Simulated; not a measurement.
Cu Kα1 powder pattern (kinematic, no thermal factors).
2θ (°) (relative intensity): 15.14 (100), 22.67 (2), 26.38 (23), 30.55 (15), 31.43 (1), 33.94 (1), 37.35 (6), 40.79 (12), 43.48 (4), 44.40 (1), 46.30 (3), 46.55 (4), 54.07 (4), 54.30 (2), 54.41 (3), 56.71 (4), 58.85 (1), 59.16 (2), 61.45 (2), 63.59 (1), 67.76 (2), 68.05 (3), 70.08 (2), 72.28 (1), 74.26 (2), 80.19 (1), 80.47 (2)

The pattern is computed from a structure relaxed with DFT PBE, scalar-relativistic, plane waves, PAW. No spin polarisation. Its elements are C, Mg.

Problem. Give the structure.

Solution. MgC2.
Space group P6/mmm (No. 191). a = 6.752 Å, b = 6.752 Å, c = 5.279 Å, α = 90.00°, β = 90.00°, γ = 120.00°
```csv
atom,site,symmetry,x,y,z
Mg,1b,6/mmm,0.0000,0.0000,0.5000
C,2e,6mm,0.0000,0.0000,0.1174
```

A pattern alone doesn't exclude other cells with like lines; this is the one computed.

The structure comes from a generated guess; another structure or a mixture of phases may lie lower. No dispersion correction is applied, so the spacing between layers, chains or molecules is poorly fixed.

Wall time of the runs with 3 atoms in the input, where recorded: PBE cell relaxation, 7.1 s; PBE single point, 40 s. They ran on one thread of Arm Neoverse V1. Each time covers all that its run computed. The hosts were shared, and the program was a development build.
